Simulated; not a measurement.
An input:

```yaml
crystal:
  lattice:
    - [0.0, 3.4214544199, 3.4214544199]
    - [3.4214544199, 0.0, 3.4214544199]
    - [3.4214544199, 3.4214544199, 0.0]
  atoms:
    - { symbol: K, position: [0.0, 0.0, 0.0] }
hamiltonian:
  xc: revpbe
  pseudopotentials:
    kind: paw
    paw:
      K: "pseudopotentials/K.paw"
basis:
  ecutwfc: 420
  fft_grid_basis: typed
kpoints:
  mp_grid: { grid: [13, 13, 13], shift: [0, 0, 0] }
magnetization:
  spin_polarized: false
scf:
  occupations: { method: fermi_dirac, width: 0.1 }
```

Terminal output

```
Engine: dft, aarch64-unknown-linux-gnu
Pseudopotentials: kind: paw
Pseudopotential: K, paw, valence charge 9, recommended cutoff 420 eV (normal) 
Functional definition: revPBE
  parameter kappa = 1.245
  parameter beta = 0.06672455060314922
  exchange = pbe_x(kappa = kappa, mu = beta*pi^2/3)
  correlation = pbe_c(beta = beta)
Crystal: 1 atoms, lattice volume = 80.105 Å³
Basis set: ecut = 420 eV, 1471 PW (Γ)
Bands: 9, of which v1, the nominal top of the filled ones, is band 5 counted from 1 (4 counted from 0)
Symmetry: 48 space group operations
Space group: Fm-3m (ITA 225), of the structure as read, at distance tolerance 4.3e-5 Å
k-points: 84 of 2197
Non-local potential: K, projectors of the file, l = 0: 3, l = 1: 2, l = 2: 2
PAW form: soft (Blöchl's): semilocal exchange-correlation on the pseudo side does not see the compensation charge
PAW frozen core: K, regenerated for the run's functional, and the local potential with it (the file was generated under x = pbe(κ = 0.804, μ = 0.2195149727645171), c = pbe(β = 0.06672455060314922))
PAW one-centre angular grid: K, 110 points (default); XC on 64 Gauss nodes
Initial density: superposition of atomic densities (neutral atoms: chi_scale 0, normalization atom), corrected by the library's trained network
Initial wavefunctions: pseudopotential atomic-orbital guess
Functional: x = revpbe(κ = 1.245, μ = 0.2195149727645171), c = pbe(β = 0.06672455060314922)
SCF iter   1: F=—  HF=-1540.893950 eV  |F-HF|=—  |Δ(HF+E_count)|=         —  Δρ=1.21e-3  dr2=5.45e-4  ethr=1.77e-3  ⟨swp⟩=5.0  Hψ=5499  notcnv=0
SCF iter   2: F=—  HF=-1540.893784 eV  |F-HF|=—  |Δ(HF+E_count)|=   1.66e-4  Δρ=6.96e-4  dr2=2.83e-4  ethr=6.06e-6  ⟨swp⟩=2.6  Hψ=1815  notcnv=0
SCF iter   3: F=—  HF=-1540.894000 eV  |F-HF|=—  |Δ(HF+E_count)|=   2.16e-4  Δρ=2.81e-4  dr2=3.72e-5  ethr=3.14e-6  ⟨swp⟩=2.0  Hψ=1134  notcnv=0
SCF iter   4: F=—  HF=-1540.893992 eV  |F-HF|=—  |Δ(HF+E_count)|=   8.10e-6  Δρ=1.26e-4  dr2=7.49e-6  ethr=4.13e-7  ⟨swp⟩=2.0  Hψ=1033  notcnv=0
SCF iter   5: F=—  HF=-1540.893993 eV  |F-HF|=—  |Δ(HF+E_count)|=   6.49e-7  Δρ=3.09e-5  dr2=6.95e-7  ethr=8.32e-8  ⟨swp⟩=2.0  Hψ=1131  notcnv=0
SCF iter   6: F=-1540.893993 eV  HF=-1540.893993 eV  |F-HF|=6.42e-9  |Δ(HF+E_count)|=   7.37e-8  Δρ=5.35e-6  dr2=3.20e-8  ethr=1.11e-9  ⟨swp⟩=1.0  Hψ=2153  notcnv=0
SCF 1 converged in 6 iterations: F = -1540.893993 eV  dr2 = 3.20e-8
SCF converged after 6 iterations
Free energy (F): -1540.893993 eV
Harris-Foulkes:  -1540.893993 eV  (|F-HF|=6.42e-9)
Internal energy: -1540.866539 eV  (E = F + TS)
E sigma→0 (E₀):  -1540.880266 eV
Entropy (-TS):   -0.027454 eV (-27.454 meV/atom)
Fermi energy:    1.538458 eV
--- Per-component energies (eV) ---
  E_band       = -145.778248
  E_kinetic    = 252.278500
  E_local      = -773.272343  (includes V_loc(G=0)·N_el)
  E_nonlocal   = 12.234030
  E_hartree    = 277.308882
  E_xc         = -134.314903
  E_vxc        = -163.215388  (∫ρ·V_xc dr)
  E_paw        = -784.320582  (= ΣΔE_a)
  E_vpaw       = -28.418698  (= ΣTr[D̂ρ^β])
  E_aug_tail   = -0.000003  (compensation charges beyond the density's cutoff)
  E_ewald      = -390.744023
  E_core_change = -0.036095  (= ΣΔE_core)
  E_smearing   = -0.027454  (= −TS)
  E_closure    = 0.000000  (closes the sum)
  Σ components = -1540.893993   (vs F -1540.893993, Δ=0.00e0)
```

Time and hardware: the run behind this took 1.8 s on 2 threads (processor not recorded). The program was a development build.
